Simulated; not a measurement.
The cell is a free-standing Janus 1T monolayer of ZrOSe; cell and atoms were relaxed with r2SCAN. In-plane lattice: a = 3.486 Å, b = 3.486 Å, γ = 120.0°; thickness between the outer nuclei 2.53 Å. Around Zr lie 3 O at 2.16 Å and 3 Se at 2.67 Å; around O lie 3 Zr at 2.16 Å; around Se lie 3 Zr at 2.67 Å.

```cif
data_structure
_symmetry_space_group_name_H-M 'P 1'
_symmetry_Int_Tables_number 1
_cell_length_a 3.4862
_cell_length_b 3.4862
_cell_length_c 30.0484
_cell_angle_alpha 90.000
_cell_angle_beta 90.000
_cell_angle_gamma 120.000
_cell_volume 316.27
loop_
_atom_site_label
_atom_site_type_symbol
_atom_site_fract_x
_atom_site_fract_y
_atom_site_fract_z
_atom_site_occupancy
Zr1 Zr 0.00000 0.00000 0.31021 1
O1 O 0.33333 0.66667 0.33629 1
Se1 Se 0.66667 0.33333 0.25205 1
```
Periodic in the plane only; c spans the vacuum.

3 runs of a PAW code on this cell differ in the functional (and in the settings that go with it). Levels are in eV from each run's valence top; v1 is the last filled band, c1 the first empty one.

Run A, mean stress -0.8 N/m (compression positive):

| point | v2 | v1 | c1 | c2 |
| --- | --- | --- | --- | --- |
| Γ | 0.00 | 0.00 | 2.85 | 2.85 |
| M | -2.65 | -1.56 | 2.60 | 3.85 |
| K | -3.41 | -2.93 | 2.88 | 3.61 |
| Γ–M (0.64) | -2.20 | -1.36 | 2.54 | 4.00 |

Run B, mean stress -3.5 N/m (compression positive):

| point | v2 | v1 | c1 | c2 |
| --- | --- | --- | --- | --- |
| Γ | 0.00 | 0.00 | 1.29 | 1.29 |
| M | -2.31 | -1.38 | 1.07 | 2.14 |
| K | -3.03 | -2.58 | 1.27 | 1.93 |
| Γ–M (0.64) | -1.89 | -1.23 | 1.00 | 2.34 |

Run C, mean stress -0.9 N/m (compression positive):

| point | v2 | v1 | c1 | c2 |
| --- | --- | --- | --- | --- |
| Γ | 0.00 | 0.00 | 3.08 | 3.08 |
| M | -2.68 | -1.57 | 2.83 | 4.09 |
| K | -3.42 | -2.94 | 3.11 | 3.84 |
| Γ–M (0.64) | -2.22 | -1.35 | 2.77 | 4.24 |

**Question.** Match the runs to LDA, PBE0, r2SCAN0.

**Answer.** A is PBE0, B is LDA, C is r2SCAN0. In order of the gap: LDA 1.00, PBE0 2.54, r2SCAN0 2.77 eV.

Note: simulated data, non-magnetic, for a generated structure that need not be the stable one.

The runs are scalar-relativistic, without spin-orbit coupling.

The program warns that its thresholds are loose for a hybrid's stress.

Where an edge lies off the special points, it is a point of the mesh or the k point where a search put PBE's edge or least direct gap, reused for the other functionals, whose own edges may lie a little apart.

The meshes of the hybrids are coarse, so their gaps aren't converged to the digits shown.

Wall time of the runs with 3 atoms in the input: LDA single point, 8.9 s on 2 threads; PBE band structure, 9.7 s on 2 threads; r2SCAN relaxation, 42 s on one NVIDIA H100 GPU, with 2 threads; PBE0 single point, 51 s on one NVIDIA H100 GPU, with 2 threads; r2SCAN0 single point, 72 s on one NVIDIA H100 GPU, with 2 threads; PBE relaxation, 97 s on one NVIDIA H100 GPU, with 2 threads. They ran on 2 threads of AMD EPYC 7R13 (Zen 3), plus one NVIDIA H100 GPU for 4 of the runs. This isn't a like-for-like benchmark. The hosts were shared with other jobs. The program was a development build.
